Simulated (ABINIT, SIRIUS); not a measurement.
This is a calculation of TePt for SIRIUS 7.10.0. Measurements of this composition are mostly on another form, of space group No. 166.

File sirius.json:

```json
{
  "control": {
    "processing_unit": "cpu",
    "verbosity": 2,
    "num_bands_to_print": 26,
    "print_forces": true,
    "print_stress": true
  },
  "parameters": {
    "electronic_structure_method": "pseudopotential",
    "xc_functionals": ["XC_GGA_X_PBE", "XC_GGA_C_PBE"],
    "gk_cutoff": 9.2,
    "pw_cutoff": 18.4,
    "ngridk": [7, 7, 7],
    "shiftk": [0, 0, 0],
    "smearing": "fermi_dirac",
    "smearing_width": 0.0018374661,
    "num_bands": 26,
    "num_mag_dims": 0,
    "num_dft_iter": 100,
    "energy_tol": 1e-08,
    "density_tol": 1e-06
  },
  "iterative_solver": {
    "type": "davidson",
    "min_tolerance": 1e-09,
    "tolerance_scale": [0.1, 0.25]
  },
  "mixer": {
    "type": "anderson",
    "beta": 0.7,
    "max_history": 8
  },
  "settings": {
    "tol_ne": 1e-10,
    "pseudo_grid_cutoff": 6.5
  },
  "unit_cell": {
    "lattice_vectors": [
      [0.0, 0.707106781187, 0.707106781187],
      [0.707106781187, 0.0, 0.707106781187],
      [0.707106781187, 0.707106781187, 0.0]
    ],
    "lattice_vectors_scale": 8.6722993548,
    "atom_coordinate_units": "lattice",
    "atom_types": ["Pt", "Te"],
    "atom_files": {
      "Pt": "Pt.json",
      "Te": "Te.json"
    },
    "atoms": {
      "Pt": [
        [0.0, 0.0, 0.0]
      ],
      "Te": [
        [0.25, 0.25, 0.25]
      ]
    }
  }
}
```

Potentials or basis: PseudoDojo 0.4.1 PBE standard (scalar relativistic).

Launch:

```console
$ upf_to_json Pt.upf
$ upf_to_json Te.upf
$ OMP_NUM_THREADS=1 sirius.scf --input=sirius.json --output=out.json --task=0
```

Question: Translate it to ABINIT 10.8.3 (patched build). Potentials or basis there: JTH PAW PBE v2.0, cutoff 435 eV.

Answer: As run (cutoffs and basis follow the program's own potentials, and thresholds, step limits or extra output files can differ):

Contents of run.abi:

```
# Pseudopotentials
pp_dirpath "./"
pseudos "Pt.GGA_PBE-JTH.xml, Te.GGA_PBE-JTH.xml"

# Structure
structure "poscar:POSCAR"
natom 2

# Plane-wave basis
ecut 16.0
pawecutdg 32.0
pawxcdev 0

# k points
kptopt 1
ngkpt 7 7 7
nshiftk 1
shiftk 0.0 0.0 0.0

# Exchange and correlation
ixc 11

# Bands and occupations
nband 12
occopt 3
tsmear 0.00183747

# SCF cycle
nstep 100
tolvrs 1.0e-9

# Output
iomode 3
prtwf 0
prteig 0
prtebands 0
enunit 1
prtden 1
prtvha 1
prtvclmb 1
prtpot 1
```

The input POSCAR:

```
TePt
1.0
    0.0000000000      3.2450425500      3.2450425500
    3.2450425500      0.0000000000      3.2450425500
    3.2450425500      3.2450425500      0.0000000000
Pt Te
1 1
Direct
    0.0000000000      0.0000000000      0.0000000000  Pt
    0.2500000000      0.2500000000      0.2500000000  Te
```

Potentials or basis: JTH PAW PBE v2.0.

Command:

```sh
$ abinit run.abi > log 2>&1
```

Both were run:

|  | SIRIUS | ABINIT |
| --- | --- | --- |
| Pressure | -10.3 GPa | -9.9 GPa |

The potentials hold 34 and 16 valence electrons a cell.

The cell lies far from this level's equilibrium.

Pressure is positive in compression.

Wall times with 2 atoms in the input: PBE single point in ABINIT, 18 s, on one thread of Arm Neoverse V1. Each time covers all that its run computed. The hosts were shared, so the times are rough.
